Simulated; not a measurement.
Level of theory: DFT PBE, scalar-relativistic, plane waves, PAW. Settings: cutoff 420 eV, Γ-centred meshes spaced at most about 0.3 Å⁻¹, and about 0.25 Å⁻¹ or finer for metals (2π included), Gaussian smearing. Spin is collinear in cells that carry moments; the others ran without spin or lost their moments.

All energies are static (0 K, no zero-point motion).

Two forms of B₂N₃O were relaxed alike.

1. (parallel moments up to 1.0 μB)

```cif
data_structure
_symmetry_space_group_name_H-M 'P4/mmm'
_symmetry_Int_Tables_number 123
_cell_length_a 4.3744
_cell_length_b 4.3744
_cell_length_c 2.7092
_cell_angle_alpha 90.000
_cell_angle_beta 90.000
_cell_angle_gamma 90.000
_cell_volume 51.84
loop_
_atom_site_label
_atom_site_type_symbol
_atom_site_symmetry_multiplicity
_atom_site_Wyckoff_symbol
_atom_site_fract_x
_atom_site_fract_y
_atom_site_fract_z
_atom_site_occupancy
B1 B 2 e 0.50000 0.00000 0.50000 1
N1 N 2 f 0.50000 0.00000 0.00000 1
N2 N 1 c 0.50000 0.50000 0.00000 1
O1 O 1 b 0.00000 0.00000 0.50000 1
```

2. (no moments)

```cif
data_structure
_symmetry_space_group_name_H-M 'P6/mmm'
_symmetry_Int_Tables_number 191
_cell_length_a 3.9535
_cell_length_b 3.9535
_cell_length_c 5.1975
_cell_angle_alpha 90.000
_cell_angle_beta 90.000
_cell_angle_gamma 120.000
_cell_volume 70.35
loop_
_atom_site_label
_atom_site_type_symbol
_atom_site_symmetry_multiplicity
_atom_site_Wyckoff_symbol
_atom_site_fract_x
_atom_site_fract_y
_atom_site_fract_z
_atom_site_occupancy
B1 B 2 e 0.00000 0.00000 0.75029 1
N1 N 2 c 0.33333 0.66667 0.00000 1
N2 N 1 b 0.00000 0.00000 0.50000 1
O1 O 1 a 0.00000 0.00000 0.00000 1
```

Task: Which form is favoured at zero pressure, and by what margin per atom?

Result: Cell 1 is lower, by 153 meV/atom. Cell 1 has space group P4/mmm (No. 123), 8.6 Å³/atom and no gap on its mesh; cell 2 has space group P6/mmm (No. 191), 11.7 Å³/atom and no gap. Counting B or N atoms around O (for each partner element, those within 1.25 times its shortest distance or 1.15 times the sum of covalent radii, where it is the nearest in units of that sum or under 1.3; the shortest distance is added where it is long for a bond), cell 1 has O 4 from 2.2 Å and cell 2 has O 2. Their magnetic states differ too, which can make part of the margin. Even the lower one lies +1.13 eV/atom against the reference forms of the elements (uncorrected), so neither is stable at this level. Both come from invented guesses. The lowest form computed isn't among them: it has space group R-3m (No. 166), 11.4 Å³/atom and lies 0.99 eV/atom below the best shown.

No dispersion correction is applied, so the spacing and binding between layers, chains or molecules are poorly described (P4/mmm, P6/mmm), and this can change margins and order among such cells. Another magnetic order may lie lower. Cells relaxed within their symmetry can be saddle points. Some candidate types were left out of the draw beforehand, so a known form may be missing.
